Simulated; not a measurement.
Theory: DFT PBE, scalar-relativistic, plane waves, PAW. All cells share a 420 eV cutoff and Γ-centred k meshes spaced at most about 0.3 Å⁻¹ (about 0.25 or finer for metals, 2π included). Spin is collinear.

Each guess is relaxed in cell and atoms at zero pressure, on a coarse mesh first where it starts far from rest and then on a converged one. The steps can't lower the symmetry of the start, but it can rise. Energies are static (0 K, no zero-point motion).

Two unrelaxed guesses for Na₄RuO:

A. (collinear spin from parallel moments)

```
Na Ru O
1.0
     4.03428    0.00000    0.00000
     0.00000    4.03428    0.00000
     0.00000    0.00000    5.79727
Na Ru O
4 1 1
Direct
  0.50000 0.00000 0.76315
  0.00000 0.50000 0.23685
  0.50000 0.00000 0.23685
  0.00000 0.50000 0.76315
  0.00000 0.00000 0.00000
  0.50000 0.50000 0.50000
```

B. (collinear spin from parallel moments)

```
Na Ru O
1.0
     0.00000    3.71989    3.71989
     3.71989    0.00000    3.71989
     3.71989    3.71989    0.00000
Na Ru O
4 1 1
Direct
  0.87418 0.37527 0.37527
  0.37527 0.37527 0.37527
  0.37527 0.87418 0.37527
  0.37527 0.37527 0.87418
  0.75000 0.75000 0.75000
  0.00000 0.00000 0.00000
```

Task: Where do they end, and which end is lower?

Result: A ends lower, by 0.71 eV/atom. A: P4/mmm at 15.7 Å³/atom → P4/mmm at 19.7 Å³/atom; B: F-43m at 17.2 Å³/atom → F-43m at 20.5 Å³/atom. Counting Na or Ru atoms around O (for each partner element, those within 1.25 times its shortest distance or 1.15 times the sum of covalent radii, where it is the nearest in units of that sum or under 1.3; the shortest distance is added where it is long for a bond), the end of A has O 8 and the end of B has O 12 from 3.3 Å. End of A. Conventional cell: a = 4.004 Å, c = 7.387 Å. Na has 2 O at 2.45 Å, 5 Na at 2.83 Å and 2 Ru at 3.03 Å; around Ru lie 8 Na at 3.03 Å; O has 8 Na at 2.45 Å. End of B. Conventional cell: a = 7.893 Å. Na has 6 Na at 2.78–2.81 Å, 3 O at 3.27 Å and 3 Ru at 3.27 Å; Ru is surrounded by 12 Na at 3.27 Å and 4 O at 3.42 Å; O has 12 Na at 3.27 Å and 4 Ru at 3.42 Å (long contacts).

Ends held by symmetry can be saddle points. Neither end is the lowest form computed: that has space group P4/mmm (No. 123) and lies 185 meV/atom below the better end. Even the lowest of the cells shown lies +0.16 eV/atom against the elements. The magnetic state reached may not be the lowest. Some types were kept out of the candidates beforehand, so the set may lack a known form.
